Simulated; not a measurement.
## Ca3Y2: from a guess to a relaxed structure

All numbers below come from DFT PBE, scalar-relativistic, plane waves, PAW. Cutoff 420 eV, Gaussian smearing, Γ-centred meshes. Cell and atoms relax first on a coarse mesh, the cell is then made exact in the group found at 0.06 to 0.08 Å, and last on a converged mesh; the steps can't lower the symmetry of their start. No spin polarisation.

Recipe of this trial structure of Ca3Y2: species swapped into a database cell of Gd3Pd2 (P4/mbm, No. 127), with Ca on the Gd sites and Y on the Pd sites. Its size is a rough estimate.

```
Ca Y
1.0
     7.97572    0.00000    0.00000
     0.00000    7.97572    0.00000
     0.00000    0.00000    4.10940
Ca Y
6 4
Cartesian
  1.3145 2.6734 2.0547
  2.6734 6.6613 2.0547
  6.6613 5.3023 2.0547
  5.3023 1.3145 2.0547
  0.0000 0.0000 0.0000
  3.9879 3.9879 0.0000
  1.0509 5.0387 0.0000
  2.9370 1.0509 0.0000
  5.0387 6.9249 0.0000
  6.9249 2.9370 0.0000
```

Energies over the elements count from the elements' standard structures at the same level, with no fitted energy shifts.

**Question.** Where does the relaxation end?

**Answer.** The symmetry stays P4/mbm (No. 127). The volume per atom grows by 46.7 %, from 26.1 to 38.3 Å³. The shortest distance goes from 2.97 Å (Y–Y) to 3.31 Å (Y–Y). The ratio c/a of the conventional cell changes by a factor of 0.76. Conventional cell: a = 9.950 Å, c = 3.873 Å. Ca on a site of symmetry m2m has 6 Y at 3.49–3.55 Å, 2 Ca at 3.87 Å and 4 Ca at 4.15 Å; Ca on a site of symmetry 4/m has 2 Ca at 3.87 Å, 4 Y at 3.98 Å and 8 Ca at 4.15 Å; Y is surrounded by 1 Y at 3.31 Å, 6 Ca at 3.49–3.55 Å, 2 Y at 3.87 Å and 2 Ca at 3.98 Å.

```
CELL_PARAMETERS angstrom
9.95043 0.00000 0.00000
0.00000 9.95043 0.00000
0.00000 0.00000 3.87275
ATOMIC_POSITIONS crystal
Ca 0.17609 0.32391 0.50000
Ca 0.32391 0.82391 0.50000
Ca 0.82391 0.67609 0.50000
Ca 0.67609 0.17609 0.50000
Ca 0.00000 0.00000 0.00000
Ca 0.50000 0.50000 0.00000
Y 0.11744 0.61744 0.00000
Y 0.38256 0.11744 0.00000
Y 0.61744 0.88256 0.00000
Y 0.88256 0.38256 0.00000
```

**Question.** Give its energy and gap.

**Answer.** The formation energy is +0.21 eV/atom. The gap on the 4×4×8 mesh of the 10-atom cell is 0 eV (a metal).

A positive value: parting into the elements would lower its energy.

The last run used Gaussian smearing of 0.10 eV. Symmetry constrained the relaxation, so the result can be a saddle point. Another cell of the same search, in P4/nmm, lies 126 meV/atom lower, so this cell isn't the stable form at this level.

Cost: 3 of the runs behind this (PBE cell relaxation; inputs of 10 atoms) took 1.9 to 3.8 min of wall time each, on one thread of Intel Xeon Platinum 8488C (Sapphire Rapids). Launch command: `dft run input.yaml --threads 1 --pin off --max-ram 2560MiB --backend cpu --events-out ev --progress --plain --runs-dir out`. The hosts were shared with other jobs. The program was a development build.
